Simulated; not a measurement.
A decomposition energy, worked out: FeSb

Level of theory: DFT PBE, scalar-relativistic, plane waves, PAW. All cells share a 420 eV cutoff and Γ-centred k meshes spaced about 0.3 Å⁻¹ or finer (0.25 for metals, 2π included). Spin is collinear.

Energies over the elements count from the elements' standard structures at the same level, with no fitted energy shifts.

These are static total energies at zero pressure. For metals, differences of a few meV/atom aren't resolved. These runs have no spin–orbit coupling, which can matter for Sb. The magnetic state reached may not be the lowest.

A trial structure of FeSb (reached from: NiS type (P6_3mc), changed on relaxing; relaxed: space group Cmcm (No. 63), a = 4.048 Å, b = 6.937 Å, c = 5.047 Å) has a formation energy of 0.012 eV/atom. At its composition the lowest mixture among the elements and 3 reference phases computed alike (others may be missing) consists of these:

```csv
phase,source,ΔE_f (eV/atom)
Fe (solid),element,0.000
FeSb2 (Pnnm),Materials Project,-0.019
```

Question: Write the balanced decomposition and find its energy per atom, per formula unit and per mole of formula units.

Answer: Balancing Fe and Sb gives 2 FeSb → Fe + FeSb2. The left side holds 4 atoms, and the products take 1/4 (Fe) and 3/4 (FeSb2) of them. The mixture therefore lies at 1/4 × (0.000) + 3/4 × (-0.019) = -0.014 eV/atom. The reaction energy is -0.014 − (0.012) = -0.026 eV/atom. Times 2 atoms that is -0.052 eV per FeSb, and times 96.485 it is -5 kJ per mole of FeSb. Decomposition is downhill, so the trial structure is unstable against this mixture. A margin this small is within the errors of the functional.
